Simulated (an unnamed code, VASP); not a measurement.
## TiAl (an interface model) in VASP and in the unnamed code

INCAR

```
SYSTEM = TiAl
ALGO = Fast ; DIPOL = 0.5 0.5 0.497
EDIFF = 1E-6 ; EDIFFG = -0.02
ENCUT = 520 ; GGA = CA
IBRION = 2 ; IDIPOL = 3
ISIF = 2 ; ISMEAR = 1
LASPH = .TRUE. ; LCHARG = .FALSE.
LDIPOL = .TRUE. ; LREAL = .FALSE.
LWAVE = .FALSE. ; NELM = 100
NSW = 90 ; PREC = Accurate
SIGMA = 0.1
```

The input KPOINTS:

```
k-points
0
G
  15 15 1
  0 0 0
```

File POSCAR:

```
TiAl
1.0
    2.8621935680      0.0000000000      0.0000000000
   -1.4310967840      2.4787323405      0.0000000000
    0.0000000000      0.0000000000     28.2961272063
Ti Al
4 4
Selective dynamics
Direct
    0.3333333333      0.6666666667      0.2120431519  F F F
    0.6666666667      0.3333333333      0.2864006920  T T T
    0.3333333333      0.6666666667      0.3685356121  T T T
    0.6666666667      0.3333333333      0.4454687305  T T T
    0.6666666667      0.3333333333      0.5419546494  T T T
    0.3333333333      0.6666666667      0.6246738278  T T T
    0.0000000000      1.0000000000      0.7077485087  T T T
    0.6666666667      0.3333333333      0.7915152334  T T T
```

Input for the unnamed code:

```yaml
crystal:
  lattice:
    - [2.862193568, 0.0, 0.0]
    - [-1.431096784, 2.4787323405, 0.0]
    - [0.0, 0.0, 28.2961272063]
  atoms:
    - { symbol: Ti, position: [0.3333333333, 0.6666666667, 0.2120431519] }
    - { symbol: Ti, position: [0.6666666667, 0.3333333333, 0.286400692] }
    - { symbol: Ti, position: [0.3333333333, 0.6666666667, 0.3685356121] }
    - { symbol: Ti, position: [0.6666666667, 0.3333333333, 0.4454687305] }
    - { symbol: Al, position: [0.6666666667, 0.3333333333, 0.5419546494] }
    - { symbol: Al, position: [0.3333333333, 0.6666666667, 0.6246738278] }
    - { symbol: Al, position: [0.0, 1.0, 0.7077485087] }
    - { symbol: Al, position: [0.6666666667, 0.3333333333, 0.7915152334] }
basis:
  ecutwfc: 420
kpoints:
  mp_grid: { grid: [15, 15, 1] }
hamiltonian:
  xc: lda
  pseudopotentials: { kind: paw, paw: { folder: soft_1 } }
scf:
  occupations: { method: methfessel_paxton, width: 0.1 }
  n_extra_bands: 8
  max_iter: 160
output:
  forces: true
  eigenvalues: true
  write_density: true
  write_potential: true
  elf: true
  volumetric_format: npy
relax:
  adjacent_minimum: "off"
  f_tol: 0.02
  max_steps: 70
  constraints: [{ sites: [0] }]
efield:
  axis: 3
  dipole_correction: true
```

Alike in both runs: task relaxation of the atoms; functional LDA; k mesh 15 × 15 × 1; occupations methfessel-paxton of order 1, width 0.1 eV; no spin polarisation.

```csv
,VASP,unnamed code
version,VASP 6.6.1,unnamed code
potentials or method,"VASP PAW LDA potentials, release 64 (Ti_sv, Al)","scalar-relativistic, plane waves, PAW"
plane-wave cutoff (eV),520,420
valence electrons in the cell,60,60
```

The unnamed code gave:

- gap on the k mesh at the Fermi level, each at its own relaxed structure (eV): none
- energy change over the relaxation (meV/atom): -2

**Question.** Which values does VASP return?

**Answer.** gap on the k mesh at the Fermi level, each at its own relaxed structure (eV): none; energy change over the relaxation (meV/atom): -1.

A gap of «none» marks a metal or a gap that the smearing closes. The unnamed code warned: «pseudo_functional_mismatch».

Cost of the runs:

- unnamed code: 15 s of wall time on 2 threads of an AMD EPYC 9R45 (Zen 5), started by `dft run input.yaml --threads 2 --pin off --max-ram 5120MiB --backend cpu --events-out ev --progress --plain --runs-dir out`.

Each time is that of a single run on a host shared with other jobs, which can slow it. The unnamed code's time covers its whole relaxation, of 3 steps. The unnamed code was a development build.
